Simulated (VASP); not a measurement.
**From VASP inputs to the unnamed code: TlBr (rocksalt)**

INCAR

```
NELM = 120
NBANDS = 17
LASPH = .TRUE.
LREAL = .FALSE.
GGA = PE
LCHARG = .FALSE.
IBRION = -1
EDIFF = 1E-7
ISIF = 2
SIGMA = 0.02
NSW = 0
PREC = Accurate
LWAVE = .FALSE.
ENCUT = 520
ISMEAR = -1
```

KPOINTS

```
KPOINTS created by Atomic Simulation Environment
0
Gamma
6 6 6
0 0 0
```

KPOINTS_OPT

```
special points
6
Reciprocal
0.0000000000 0.0000000000 0.0000000000 1
0.5000000000 0.0000000000 0.5000000000 1
0.5000000000 0.2500000000 0.7500000000 1
0.3750000000 0.3750000000 0.7500000000 1
0.5000000000 0.5000000000 0.5000000000 1
0.6250000000 0.2500000000 0.6250000000 1
```

POSCAR

```
Tl Br
 1.0000000000000000
    -0.0000000000000000    3.3407209143766226    3.3407209143766226
     3.3407209143766226   -0.0000000000000000    3.3407209143766226
     3.3407209143766226    3.3407209143766226   -0.0000000000000000
 Tl  Br
   1   1
Cartesian
 -0.0000000000000000 -0.0000000000000000 -0.0000000000000000
  3.3407209143766226  3.3407209143766226  3.3407209143766226
```

VASP ran with the recommended PBE PAW datasets (20 valence electrons in the cell).

Q: Write an unnamed-code input for this cell and level of theory.

A: 

```yaml
crystal:
  lattice:
    - [0.0, 3.3407209144, 3.3407209144]
    - [3.3407209144, 0.0, 3.3407209144]
    - [3.3407209144, 3.3407209144, 0.0]
  atoms:
    - { symbol: Tl, position: [0.0, 0.0, 0.0] }
    - { symbol: Br, position: [0.5, 0.5, 0.5] }
kpoints:
  mp_grid: { grid: [6, 6, 6] }
  band_path:
    path:
      - [[0.0, 0.0, 0.0], [0.5, 0.0, 0.5], [0.5, 0.25, 0.75], [0.375, 0.375, 0.75], [0.0, 0.0, 0.0], [0.5, 0.5, 0.5], [0.625, 0.25, 0.625], [0.5, 0.25, 0.75], [0.5, 0.5, 0.5], [0.375, 0.375, 0.75]]
      - [[0.625, 0.25, 0.625], [0.5, 0.0, 0.5]]
    npoints: 10
hamiltonian:
  xc: pbe
scf:
  occupations: { method: fermi_dirac, width: 0.02 }
  n_extra_bands: 4
output:
  forces: true
  stress: true
  eigenvalues: true
```

Other inputs would serve too.

|  | VASP | unnamed code |
| --- | --- | --- |
| gap between bands v and c | 2.17 eV | 2.17 eV |
| least direct gap | 2.17 eV | 2.17 eV |
| pressure | 0.7 GPa | 0.7 GPa |

The two codes use different PAW datasets and cutoffs. VASP's cell holds 20 valence electrons and the unnamed code's 20. The unnamed code's stress includes a Pulay correction; VASP's doesn't. The unnamed code solved a whole band path, VASP its corner points and band edges.

Run time: the PBE single point behind this (2 atoms in its input) took 28 s of wall time on one MPI rank of Intel Xeon Platinum 8488C. The command was `mpirun -np 1 vasp_std`. The host was shared, so the time is rough.
